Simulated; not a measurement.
Structure: an ordered 8-atom cell of AlB3Sb4 on the zincblende lattice (Cm), at its r2SCAN minimum. Space group Cm (No. 8), monoclinic; a = 12.899 Å, b = 3.858 Å, c = 6.777 Å, β = 99.7° in the conventional setting, 20.78 Å³ an atom. Around B lie 4 Sb at 2.29–2.38 Å; around B lie 4 Sb at 2.29–2.37 Å; around B lie 4 Sb at 2.25–2.32 Å; around Al lie 4 Sb at 2.54–2.61 Å; around Sb lie 3 B at 2.36–2.37 Å and 1 Al at 2.61 Å; around Sb lie 4 B at 2.32–2.38 Å; around Sb lie 3 B at 2.29–2.30 Å and 1 Al at 2.57 Å; around Sb lie 2 B at 2.25–2.29 Å and 2 Al at 2.54 Å.

```cif
data_structure
_symmetry_space_group_name_H-M 'Cm'
_symmetry_Int_Tables_number 8
_cell_length_a 12.8990
_cell_length_b 3.8579
_cell_length_c 6.7774
_cell_angle_alpha 90.000
_cell_angle_beta 99.680
_cell_angle_gamma 90.000
_cell_volume 332.46
loop_
_atom_site_label
_atom_site_type_symbol
_atom_site_symmetry_multiplicity
_atom_site_Wyckoff_symbol
_atom_site_fract_x
_atom_site_fract_y
_atom_site_fract_z
_atom_site_occupancy
B1 B 2 a 0.00550 0.00000 0.01339 1
B2 B 2 a 0.49542 0.00000 0.48985 1
B3 B 2 a 0.24847 0.50000 0.24971 1
Al1 Al 2 a 0.25215 0.00000 0.74997 1
Sb1 Sb 2 a 0.45704 0.00000 0.82023 1
Sb2 Sb 2 a 0.43100 0.50000 0.31191 1
Sb3 Sb 2 a 0.18541 0.00000 0.08649 1
Sb4 Sb 2 a 0.17501 0.50000 0.52845 1
```

The questions ask for values computed with an electronic-structure code on this geometry. No magnetic order. The prototype was imposed, so other structures may be more stable.

**Question.** Is there a gap with PBE, and of what kind?

**Answer.** PBE gives an indirect gap of 0.16 eV, from Γ to L₂; the least direct gap is 0.33 eV at Γ.

**Question.** What does PBE+SOC give for the gap (8×8×4 mesh)?

**Answer.** PBE+SOC gives an indirect gap of 0.10 eV, from Γ to L₂; the least direct gap is 0.28 eV at Γ. The gap differs by -0.06 eV from PBE's.

**Question.** How does the gap change from PBE to r2SCAN (8×8×4)?

**Answer.** The r2SCAN gap is indirect, 0.29 eV (Γ to L₂), below the direct gap of 0.51 eV at Γ. The gap differs by +0.13 eV from PBE's.

**Question.** What does HSE06 give for the gap (4×4×2 mesh)?

**Answer.** The HSE06 gap is indirect, 0.69 eV (Γ to L₂), below the direct gap of 1.00 eV at Γ. The gap differs by +0.53 eV from PBE's.

**Question.** Estimate the gap with PBE0 on 4×4×2.

**Answer.** With PBE0 the valence top lies at Γ and the conduction bottom at L₂, 1.35 eV higher; the smallest vertical gap, at Γ, is 1.68 eV. The gap differs by +1.19 eV from PBE's.

**Question.** Roughly how does the cost of the PBE0 run (4×4×2) compare with r2SCAN's (8×8×4)?

**Answer.** About 7 times as much (25 core-minutes against 4 core-minutes, on 4 threads of Intel(R) Xeon(R) Processor @ 2.50GHz (Skylake/Cascade Lake), with other jobs on the host).

**Question.** How do the levels compare, in gap and in cost?

**Answer.** r2SCAN covers 25 % of the step from PBE to HSE06, while HSE06 needs about 6 times r2SCAN's cost (on a coarser mesh). Spin-orbit coupling moves the least or the direct gap by up to 0.06 eV, so it is at the margin where a tenth of an eV counts. All these functionals give a gap of the same kind, indirect.

Only the levels marked +SOC include spin-orbit coupling.

Gaps or overlaps of about a tenth of an eV are at the limit of these meshes: between the points read a gap can be smaller or closed.

The meshes of the hybrids are coarse, so their gaps aren't converged to the digits shown.

Gaps under 0.1 eV (PBE+SOC) can't be told from a closed one: the bands may be in normal order or already inverted, which a gap's size doesn't show.
